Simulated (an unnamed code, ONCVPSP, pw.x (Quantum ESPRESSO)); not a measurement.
# What a changed setting does to a pw.x run (bcc Tc)

Potential: optimised norm-conserving Vanderbilt (ONCV), ONCVPSP 4.0.1.1 (patched build), PBEsol; core [Ar] 3d10, reference 4s2 4p6 4d5 5s2; waves: 4s+5s: rc 1.90 bohr, ncon 4, nbas 7, qcut 5.9 1/bohr, 2 projectors; 4p: rc 1.95 bohr, ncon 3, nbas 6, qcut 5.4 1/bohr, 2 projectors, debl 2.9 Ha; 4d: rc 2.45 bohr, ncon 4, nbas 8, qcut 5.7 1/bohr, 3 projectors, debl 0.4 Ha; local part: polynomial inside 1.65 bohr (lpopt 5, dvloc0 2 Ha); core correction: none.

The reference run (k-mesh 15³, cutoffs 40/160 Ry, Fermi–Dirac 0.01 Ry, mixing_beta 0.4, conv_thr 1e-9, no spin) gives 1.59 GPa at 14.204 Å³/atom, where all-electron LAPW gives 0.02 GPa. This run, with its own iteration cap, changes k-mesh points per axis to 1, a wrong or extreme entry chosen on purpose.

```
&control
  calculation='scf', prefix='x', pseudo_dir='./', outdir='./tmp', tstress=.true., disk_io='none'
/
&system
  ibrav=0, nat=1, ntyp=1, ecutwfc=40, ecutrho=160, nbnd=15,
  occupations='smearing', smearing='fd', degauss=0.01
/
&electrons
  conv_thr=1e-09, mixing_beta=0.4, electron_maxstep=70
/
ATOMIC_SPECIES
Tc 1.0 Tc.UPF
CELL_PARAMETERS angstrom
  -1.52563353 1.52563353 1.52563353
  1.52563353 -1.52563353 1.52563353
  1.52563353 1.52563353 -1.52563353
ATOMIC_POSITIONS crystal
Tc 0.0000 0.0000 0.0000
K_POINTS automatic
1 1 1 0 0 0
```

```bash
pw.x < Tc.scf.in > Tc.scf.out
```

Question: How does the run end?

Answer: It converges in 9 iterations; the free energy moves by -1.82 eV/atom and the pressure by +122.15 GPa. The result is not a property of the crystal.

```
Message from routine setup:
     using ibrav=0 with symmetry is DISCOURAGED, use correct ibrav instead
     lattice parameter (alat)  =       4.9936  a.u.
     unit-cell volume          =      95.8533 (a.u.)^3
     number of electrons       =        15.00
     number of Kohn-Sham states=           15
     kinetic-energy cutoff     =      40.0000  Ry
     charge density cutoff     =     160.0000  Ry
     scf convergence threshold =      1.0E-09
     Exchange-correlation= PBESOL
     number of k points=     1  Fermi-Dirac smearing, width (Ry)=  0.0100
     iteration #  1     ecut=    40.00 Ry     beta= 0.40
     total energy              =    -161.37646157 Ry
     estimated scf accuracy    <       0.14449982 Ry
     iteration #  2     ecut=    40.00 Ry     beta= 0.40
     total energy              =    -161.36600633 Ry
     estimated scf accuracy    <       0.05030906 Ry
     iteration #  3     ecut=    40.00 Ry     beta= 0.40
     total energy              =    -161.36637365 Ry
     estimated scf accuracy    <       0.00001109 Ry
     [... 3 iterations left out ...]
     iteration #  7     ecut=    40.00 Ry     beta= 0.40
     total energy              =    -161.36637751 Ry
     estimated scf accuracy    <          9.1E-09 Ry
     iteration #  8     ecut=    40.00 Ry     beta= 0.40
     total energy              =    -161.36637751 Ry
     estimated scf accuracy    <          1.4E-09 Ry
     iteration #  9     ecut=    40.00 Ry     beta= 0.40
     the Fermi energy is    21.9881 ev
!    total energy              =    -161.36637751 Ry
     estimated scf accuracy    <          1.9E-11 Ry
     smearing contrib. (-TS)   =      -0.02703368 Ry
     The total energy is F=E-TS. E is the sum of the following terms:
     one-electron contribution =     -24.14448019 Ry
     hartree contribution      =      22.55035078 Ry
     xc contribution           =     -17.73703938 Ry
     ewald contribution        =    -142.00817503 Ry
     convergence has been achieved in   9 iterations
          total   stress  (Ry/bohr**3)                   (kbar)     P=     1237.36
     Message from routine punch:
     Nothing written, as per user request (disk_io='none')
```

The run took about 0.3 s on one core of a shared host (Neoverse-V1, 32 threads, 247 GiB, load 12).

Quantum ESPRESSO was version 7.5.
